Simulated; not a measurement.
# The Sb atom under r²SCAN: a free atom in a box

A free antimony atom, as needed for binding energies. It is solved at Γ with spin polarisation and no symmetry, from 1 unpaired electron. The moment is free to change.

Method: DFT r2SCAN, plane waves (500 eV) with PAW, scalar-relativistic; the PAW data stem from PBE, with regenerated cores.

**1. The system as given**

The box measures 14.0 × 14.4 × 14.8 Å; its three sides differ, so that it imposes no cubic symmetry.

As a file:

```
Sb
1.0
    14.00000    0.00000    0.00000
     0.00000   14.40000    0.00000
     0.00000    0.00000   14.80000
Sb
1
Direct
  0.50000 0.50000 0.50000
```

**2. From a moment of 1 μB**

input.yaml reads:

```yaml
crystal:
  lattice:
    - [14.0, 0.0, 0.0]
    - [0.0, 14.4, 0.0]
    - [0.0, 0.0, 14.8]
  atoms:
    - { symbol: Sb, position: [0.5, 0.5, 0.5], spin: 1.0 }
  symmetry: { detect: false, time_reversal: true }
hamiltonian:
  xc: r2scan
  pseudopotentials:
    kind: paw
    paw:
      Sb: "pseudopotentials/Sb.paw"
basis:
  ecutwfc: 500
  fft_grid_basis: typed
kpoints:
  mp_grid: { grid: [1, 1, 1], shift: [0, 0, 0] }
magnetization:
  spin_polarized: true
scf:
  occupations: { method: fermi_dirac, width: 0.01 }
output:
  write_density: true
  write_potential: true
  elf: true
  volumetric_format: npy
```

On the command line:

```bash
dft run input.yaml --threads 4 --pin off --max-ram 8192MiB --backend cpu --events-out ev --progress --plain --runs-dir out
```

Standard output:

```text
Warning: RAYON_NUM_THREADS=4 ignored (pool sized by the plan → 4); use --threads N
Engine: dft, aarch64-unknown-linux-gnu
Pseudopotentials: kind: paw
Pseudopotential: Sb, paw, valence charge 15, recommended cutoff 500 eV (meta_gga), <dir>
Functional definition: r2SCAN
  parameter k0 = 0.174
  parameter k1 = 0.065
  parameter a1 = 4.9479
  exchange = r2scan_x(k0 = k0, k1 = k1, a1 = a1)
  correlation = r2scan_c
Crystal: 1 atoms, lattice volume = 2983.680 Å³
Basis set: ecut = 500 eV, 75747 PW (Γ), exchange–correlation on 432×432×432 points (64 copies of the dense FFT grid, shifted against one another)
Bands: 12, of which v1, the nominal top of the filled ones, is band 8 counted from 1 (7 counted from 0)
Symmetry: 1 space group operations
k-points: 1
Non-local potential: Sb, projectors of the file, l = 0: 2, l = 1: 2, l = 2: 2, l = 3: 2
PAW form: soft (Blöchl's): semilocal exchange-correlation on the pseudo side does not see the compensation charge
PAW frozen core: Sb, regenerated for the run's functional (the file was generated under x = pbe(κ = 0.804, μ = 0.2195149727645171), c = pbe(β = 0.06672455060314922))
PAW one-centre angular grid: Sb, 590 points (default); XC on 160 Gauss nodes
Initial density: superposition of atomic densities (neutral atoms: chi_scale 0, normalization atom)
Starting moments: Σ|m| = 1 μB on 1 of 1 site
Initial wavefunctions: pseudopotential atomic-orbital guess
Functional: x = r2scan, c = r2scan; τ floored in thin density (d = 2e-4 eV/Å³)
iter 1 solved again at ethr=1.84e-5 eV; its pass at ethr=3.10e-3 eV (dr2=2.76e-3 eV) is discarded
SCF iter   1: F=—  HF=-6494.930998 eV  |F-HF|=—  |Δ(HF+E_count)|=         —  Δρ=5.57e-3 (↑5.37e-3 ↓5.57e-3)  dr2=2.51e-3  dr2_τ=2.49e-3  dr2_m=8.18e-1  M=3.000 μB ∫|m|=3.000 μB  β_m=1.00  ethr=1.84e-5  ⟨swp⟩=6.5  Hψ=231  notcnv=0
preconditioner: auto → Resta (q_TF=auto, 1.129 Å⁻¹)  ε∞=1.1  [insulator: Δε(μ)=0.341 eV  Ē_g=3.754 eV  σ=0.010 eV  W_gap=1.00  n_scr=80 (ndim 8)  ℏωp=1.2 eV  f_vac=0.929  D(μ)=0.00/eV (n_scr^D=0)  ε∞_Penn≈1.1  vacuum switching on, ρ_ref=1.0e-3 e/Å³]
spin=Collinear: Resta preconditioning applied to the charge; magnetization (m = ρ↑ − ρ↓) channel mixes plain (no charge-response kernel on spin).
SCF iter   2: F=—  HF=-6496.348793 eV  |F-HF|=—  |Δ(HF+E_count)|=    1.42e0  Δρ=3.84e-4 (↑3.46e-4 ↓3.84e-4)  dr2=5.91e-3  dr2_τ=4.24e-5  dr2_m=2.95e-3  M=3.000 μB ∫|m|=3.000 μB  β_m=1.00  ethr=1.68e-5  ⟨swp⟩=11.5  Hψ=134  notcnv=0  κ⁻¹=1.0e0(r=1)
SCF iter   3: F=—  HF=-6496.444095 eV  |F-HF|=—  |Δ(HF+E_count)|=   9.53e-2  Δρ=2.16e-4 (↑2.16e-4 ↓1.69e-4)  dr2=8.37e-3  dr2_τ=1.09e-5  dr2_m=1.58e-4  M=3.000 μB ∫|m|=3.000 μB  β_m=1.00  ethr=1.68e-5  ⟨swp⟩=9.0  Hψ=94  notcnv=0  κ⁻¹=1.4e-2(r=2)
SCF iter   4: F=—  HF=-6496.515682 eV  |F-HF|=—  |Δ(HF+E_count)|=   7.16e-2  Δρ=9.72e-5 (↑9.72e-5 ↓4.01e-5)  dr2=5.47e-4  dr2_τ=7.32e-7  dr2_m=3.38e-5  M=3.000 μB ∫|m|=3.000 μB  β_m=1.00  ethr=1.68e-5  ⟨swp⟩=8.5  Hψ=90  notcnv=0  defer=2  κ⁻¹=1.8e-4(r=3)
SCF iter   5: F=—  HF=-6496.542425 eV  |F-HF|=—  |Δ(HF+E_count)|=   2.67e-2  Δρ=8.88e-5 (↑8.88e-5 ↓5.91e-5)  dr2=1.60e-3  dr2_τ=2.56e-6  dr2_m=4.68e-5  M=3.000 μB ∫|m|=3.000 μB  β_m=1.00  ethr=3.65e-6  ⟨swp⟩=5.5  Hψ=68  notcnv=0  defer=3  κ⁻¹=1.3e-4(r=4)
SCF iter   6: F=—  HF=-6496.562802 eV  |F-HF|=—  |Δ(HF+E_count)|=   2.04e-2  Δρ=3.12e-5 (↑3.12e-5 ↓2.38e-5)  dr2=1.54e-4  dr2_τ=1.76e-7  dr2_m=1.09e-5  M=3.000 μB ∫|m|=3.000 μB  β_m=1.00  ethr=3.65e-6  ⟨swp⟩=7.5  Hψ=76  notcnv=0  defer=2  κ⁻¹=5.0e-7(r=5)
SCF iter   7: F=—  HF=-6496.570891 eV  |F-HF|=—  |Δ(HF+E_count)|=   8.09e-3  Δρ=3.03e-5 (↑3.03e-5 ↓1.21e-5)  dr2=9.61e-5  dr2_τ=1.37e-7  dr2_m=6.13e-6  M=3.000 μB ∫|m|=3.000 μB  β_m=1.20  ethr=1.02e-6  ⟨swp⟩=4.0  Hψ=54  notcnv=0  defer=2
Mixer restart at iter 7: flushing history
spin-set hold released at iteration 7 (site moments contracting): the magnetisation degrees of freedom join the quasi-Newton model from the next iteration; the mixer history was flushed
SCF iter   8: F=—  HF=-6496.574964 eV  |F-HF|=—  |Δ(HF+E_count)|=   4.07e-3  Δρ=2.09e-5 (↑2.09e-5 ↓1.09e-5)  dr2=5.12e-5  dr2_τ=1.13e-7  dr2_m=1.87e-6  M=3.000 μB ∫|m|=3.000 μB  β_m=1.20  ethr=6.41e-7  ⟨swp⟩=4.0  Hψ=55  notcnv=0  defer=2  κ⁻¹=1.0e0(r=1)
SCF iter   9: F=—  HF=-6496.579308 eV  |F-HF|=—  |Δ(HF+E_count)|=   4.34e-3  Δρ=8.17e-6 (↑8.17e-6 ↓6.02e-6)  dr2=3.66e-6  dr2_τ=7.10e-9  dr2_m=6.20e-8  M=3.000 μB ∫|m|=3.000 μB  β_m=1.20  ethr=3.41e-7  ⟨swp⟩=3.0  Hψ=53  notcnv=0  defer=2  κ⁻¹=2.2e-2(r=2)
SCF iter  10: F=—  HF=-6496.579443 eV  |F-HF|=—  |Δ(HF+E_count)|=   1.35e-4  Δρ=3.58e-6 (↑3.58e-6 ↓3.09e-6)  dr2=7.86e-7  dr2_τ=3.33e-9  dr2_m=2.05e-8  M=3.000 μB ∫|m|=3.000 μB  β_m=1.20  ethr=2.44e-8  ⟨swp⟩=3.5  Hψ=54  notcnv=0  defer=2  κ⁻¹=1.8e-2(r=3)
SCF iter  11: F=—  HF=-6496.579442 eV  |F-HF|=—  |Δ(HF+E_count)|=   7.94e-7  Δρ=6.95e-7 (↑5.11e-7 ↓6.95e-7)  dr2=1.17e-8  dr2_τ=2.03e-10  dr2_m=8.31e-9  M=3.000 μB ∫|m|=3.000 μB  β_m=1.20  ethr=6.67e-10  ⟨swp⟩=17.5  Hψ=245  notcnv=0  κ⁻¹=8.5e-4(r=4)
SCF iter  12: F=—  HF=-6496.579450 eV  |F-HF|=—  |Δ(HF+E_count)|=   7.40e-6  Δρ=3.38e-7 (↑2.57e-7 ↓3.38e-7)  dr2=2.06e-9  dr2_τ=1.08e-10  dr2_m=1.70e-9  M=3.000 μB ∫|m|=3.000 μB  β_m=1.20  ethr=7.81e-11  ⟨swp⟩=11.0  Hψ=143  notcnv=0  κ⁻¹=2.0e-5(r=5)
SCF iter  13: F=—  HF=-6496.579455 eV  |F-HF|=—  |Δ(HF+E_count)|=   5.32e-6  Δρ=2.29e-7 (↑1.98e-7 ↓2.29e-7)  dr2=9.48e-10  dr2_τ=4.13e-11  dr2_m=9.41e-10  M=3.000 μB ∫|m|=3.000 μB  β_m=1.20  ethr=1.37e-11  ⟨swp⟩=9.5  Hψ=131  notcnv=0  κ⁻¹=4.2e-6(r=6)
SCF iter  14: F=—  HF=-6496.579457 eV  |F-HF|=—  |Δ(HF+E_count)|=   1.87e-6  Δρ=7.95e-8 (↑7.95e-8 ↓7.12e-8)  dr2=2.72e-10  dr2_τ=5.31e-12  dr2_m=1.05e-10  M=3.000 μB ∫|m|=3.000 μB  β_m=1.20  ethr=6.32e-12  ⟨swp⟩=9.0  Hψ=131  notcnv=0  κ⁻¹=6.7e-7(r=7)
SCF iter  15: F=-6496.579457 eV  HF=-6496.579457 eV  |F-HF|=3.43e-8  |Δ(HF+E_count)|=   1.84e-7  Δρ=3.31e-8 (↑3.31e-8 ↓2.47e-8)  dr2=9.61e-11  dr2_τ=7.25e-13  dr2_m=1.04e-12  M=3.000 μB ∫|m|=3.000 μB  ethr=1.81e-12  ⟨swp⟩=7.5  Hψ=110  notcnv=0
SCF 1 converged in 15 iterations: F = -6496.579457 eV  dr2 = 9.61e-11
iteration 15: the least curvature of the free energy that was read at this close is 0.651 (0.943 in the run's own bands): not negative
WARN: The output density's exchange-correlation potential varies sharply where the density is thin. Do not read a vacuum level from v_tot or v_xc, or from such a field of the output density. On a cell that repeats whose density bears no net charge and no dipole along the vacuum's axis use v_es (v_loc + v_h of the components); under efield.dipole_correction with no amplitude use v_es + v_field, which holds any external_charges[].barrier, or the levels of the report's work_function block, which leave it out; under a non-zero efield.amplitude the vacuum is tilted and has no level; on a cell that repeats and bears such a dipole with no correction it is tilted too, and efield.dipole_correction with no amplitude gives each side of its ramp a level where efield: is served; in a cell that repeats whose density bears a net charge (total_charge, or a fill off its count) it is curved and has none; of a slab under crystal.periodic whose density bears no net charge use v_es, which has a level on each side, short of where the two are joined; of another it falls or rises all the way out and has none; of a slab beside external_charges read slab_vacuum_level instead, which it has where they leave it neutral. The grid or the basis barely resolves most such structure, and the values can differ between equally converged runs; as a rule a tighter scf.convergence.dr2_threshold does not remove it. Where the density itself ripples (under the LDA too) a higher basis.ecutwfc lessens it. The files hold the spikes' plane waves up to the density's cutoff. Files: v_tot_of_output_density and the like, and their columns of v_z.tsv (output.write_potential); v_xc_of_output_density and the like, and their columns of v_comp_z.tsv (output.write_potential_components). Measured: with its Gaussian average of σ = 0.25 Å subtracted twice, the exchange-correlation potential is over 0.1 eV at 881273 of the grid points where the equally averaged density (valence and model cores) is under 1e-3 e/Å³, and 28.0 eV at the most among them, at an averaged density of 8.0e-4 e/Å³. The input density's (outcome.potential() and, of a run that writes arrays, v_tot and v_xc) is over 0.1 eV, so measured, at 881397 points of its own thin density, 28.6 eV at the most. See output.write_potential in the manual, Limitations
this state was not tested for a lower state beside it, because the mixer in use, unlike msr1, does not test its closes by its own steps (another_mixer; see scf.mixing.algorithm and scf.lower_state_search)
SCF converged after 15 iterations
Magnetization: 3.0000 μB (9.0000 up, 6.0000 down)
Absolute magnetization: 3.0120 μB (∫|ρ↑−ρ↓|, with the PAW one-centre terms)
Spin contamination: 0.0018 ħ² per cell (⟨S²⟩ above its minimum at these occupations)
Per-site moments (μB) at R_I (Å): [(2.9999814001659413, 5.775)]
Free energy (F): -6496.579457 eV
Harris-Foulkes:  -6496.579457 eV  (|F-HF|=3.43e-8)
Internal energy: -6496.579457 eV  (E = F + TS)
E sigma→0 (E₀):  -6496.579457 eV
Fermi energy:    -4.187428 eV
--- Per-component energies (eV) ---
  E_band       = -381.434540
  E_kinetic    = 204.978866
  E_local      = -3686.902375  (includes V_loc(G=0)·N_el)
  E_nonlocal   = 361.482066
  E_hartree    = 1668.300180
  E_xc         = -125.566178
  E_vxc        = -101.966083  (∫ρ·V_xc dr)
  E_paw        = -4600.358248  (= ΣΔE_a)
  E_vpaw       = -504.192624  (= ΣTr[D̂ρ^β])
  E_aug_tail   = -0.000001  (compensation charges beyond the density's cutoff)
  E_vtau       = 8.565176  (kinetic-family band-sum trace: ∫τ·v_τ [+ j·A + Jᵃ·Aᵃ] dr)
  E_ewald      = -319.019804
  E_core_change = 0.506037  (= ΣΔE_core)
  E_smearing   = -0.000000  (= −TS)
  E_closure    = -0.000000  (closes the sum)
  Σ components = -6496.579457   (vs F -6496.579457, Δ=0.00e0)
--- Band table (eV) ---
  k-point 0 ↑: bands = ["-34.0371", "-34.0371", "-34.0371", "-34.0370", "-34.0370", "-13.9570", "-5.6796", "-5.6796", "-5.6796", "-0.0592", "0.6161", "0.7458"]
  k-point 0 ↓: bands = ["-33.7741", "-33.7741", "-33.7741", "-33.7741", "-33.7741", "-11.3829", "-2.6952", "-2.6952", "-2.6952", "0.2191", "0.8624", "0.9062"]
```

Run time: 8.5 min. Hardware: 4 threads of Arm Neoverse V2, shared host; peak memory 5.7 GiB.

Density in a lattice plane of the grid's cell (edges 14.00 and 14.80 Å, at 0.500 of the third edge), which holds Sb. It is the smooth density of the valence electrons, not physical close to the nuclei.

Values in e/Å³, 12 rows by 12 columns:
```
 0.00  0.00  0.00  0.00  0.00  0.00  0.00  0.00  0.00  0.00  0.00  0.00
 0.00  0.00  0.00  0.00  0.00  0.00  0.00  0.00  0.00  0.00  0.00  0.00
 0.00  0.00  0.00  0.00  0.00  0.00  0.00  0.00  0.00  0.00  0.00  0.00
 0.00  0.00  0.00  0.00  0.00  0.00  0.01  0.00  0.00  0.00  0.00  0.00
 0.00  0.00  0.00  0.00  0.00  0.07  0.26  0.07  0.00  0.00  0.00  0.00
 0.00  0.00  0.00  0.00  0.01  0.32 23.09  0.32  0.01  0.00  0.00  0.00
 0.00  0.00  0.00  0.00  0.00  0.07  0.26  0.07  0.00  0.00  0.00  0.00
 0.00  0.00  0.00  0.00  0.00  0.00  0.01  0.00  0.00  0.00  0.00  0.00
 0.00  0.00  0.00  0.00  0.00  0.00  0.00  0.00  0.00  0.00  0.00  0.00
 0.00  0.00  0.00  0.00  0.00  0.00  0.00  0.00  0.00  0.00  0.00  0.00
 0.00  0.00  0.00  0.00  0.00  0.00  0.00  0.00  0.00  0.00  0.00  0.00
 0.00  0.00  0.00  0.00  0.00  0.00  0.00  0.00  0.00  0.00  0.00  0.00
```
Columns run along the first of these edges and rows up along the second, over one cell in 12 and 12 even steps from the bottom left corner. Atoms in the plane (fractional): Sb at (0.50, 0.50).

Spin density (up less down) in a lattice plane of the grid's cell (edges 14.00 and 14.80 Å, at 0.500 of the third edge), which holds Sb.

Ten even steps from '0' (0.00 e/Å³) to '9' (0.22 e/Å³):
```
0000000000000000000000
0000000000000000000000
0000000000000000000000
0000000000000000000000
0000000000000000000000
0000000000000000000000
0000000000000000000000
0000000001232100000000
0000000003646300000000
0000000015292510000000
0000000003646300000000
0000000001232100000000
0000000000000000000000
0000000000000000000000
0000000000000000000000
0000000000000000000000
0000000000000000000000
0000000000000000000000
0000000000000000000000
0000000000000000000000
```
Columns run along the first of these edges and rows up along the second, over one cell in 22 and 20 even steps from the bottom left corner. Atoms in the plane (fractional): Sb at (0.50, 0.50).

**3. Outcome**

| quantity | value |
| --- | --- |
| start 1: end moment | 3.00 μB |
| gap between levels | 2.98 eV |
| above A7 rhombohedral | 2.55 eV/atom |

Started at 1 μB, the atom ends with 3.00 μB. It lies 2.55 eV above the element's usual form at the same level (A7 rhombohedral, from a run of its own). If this is the atom's lowest state, that is the cohesive energy, without zero-point motion or spin-orbit coupling.

These are semilocal Kohn-Sham gaps, which aren't the measured quantity. Such gaps usually fall short of the measured ones; spin-orbit coupling, left out here, narrows gaps with Sb, so the two errors partly cancel.
